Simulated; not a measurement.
All numbers below come from DFT PBE, scalar-relativistic, plane waves, PAW. The screen uses 420 eV, coarse Γ-centred meshes (up to 0.6 Å⁻¹ on the start cell), Gaussian smearing of 0.2 eV, tolerances of 0.08 eV/Å and 0.8 GPa and 16 steps at most, with the symmetry of each start kept. No spin polarisation. Energies are free energies per atom, good to about 0.1 eV/atom between metallic cells, end volumes are rough, and groups of ends are read at 0.1 Å.

Two trial cells of Tl2Zn, not yet relaxed:

A.

```xyz
3
Lattice="-2.6068 2.6068 3.0671 2.6068 -2.6068 3.0671 2.6068 2.6068 -3.0671" Properties=species:S:1:pos:R:3 pbc="T T T"
Zn    0.0000    0.0000    3.0671
Tl    0.0000    2.6068    0.0000
Tl    2.6068    0.0000    0.0000
```

B.

```xyz
6
Lattice="5.8872 0.0000 0.0000 0.0000 7.5553 0.0000 0.0000 0.0000 4.1015" Properties=species:S:1:pos:R:3 pbc="T T T"
Zn    0.0000    3.7776    1.3389
Zn    2.9436    0.0000    2.7626
Tl    4.4154    5.6665    2.0508
Tl    1.4718    1.8888    2.0508
Tl    4.4154    1.8888    2.0508
Tl    1.4718    5.6665    2.0508
```

Problem. Does the order of the two change on relaxation?

Solution. As given, A is lower by 0.28 eV/atom. Relaxed, B is lower by 0.22 eV/atom, so the order turns round. A goes from I4/mmm at 27.8 Å³/atom to I4/mmm at 32.3 Å³/atom and gains 0.07 eV/atom. B goes from Pmmn at 30.4 Å³/atom to Cmmm at 28.4 Å³/atom and gains 0.57 eV/atom. The closest pair in A goes from Tl–Zn at 2.61 Å to Tl–Zn at 2.74 Å. The closest pair in B goes from Tl–Zn at 2.50 Å to Tl–Zn at 3.04 Å. At the end: counting all near atoms (those within 1.25 times the shortest distance at each site; a plus sign parts nearer from farther groups), A has Tl 2+2, Zn 4 and B has Tl 6+2, Zn 8.

Spin–orbit coupling, which can matter for Tl, is left out.

Of two of the runs behind this (PBE cell relaxation; inputs of 3 to 6 atoms), the shorter needed 5.1 s of wall time and the longer 62 s, on one thread of Intel Xeon 6975P-C (Granite Rapids). Launch command: `dft run input.yaml --threads 1 --pin off --max-ram 2560MiB --backend cpu --events-out ev --progress --plain --runs-dir out`. The hosts were shared with other jobs. The program was a development build.
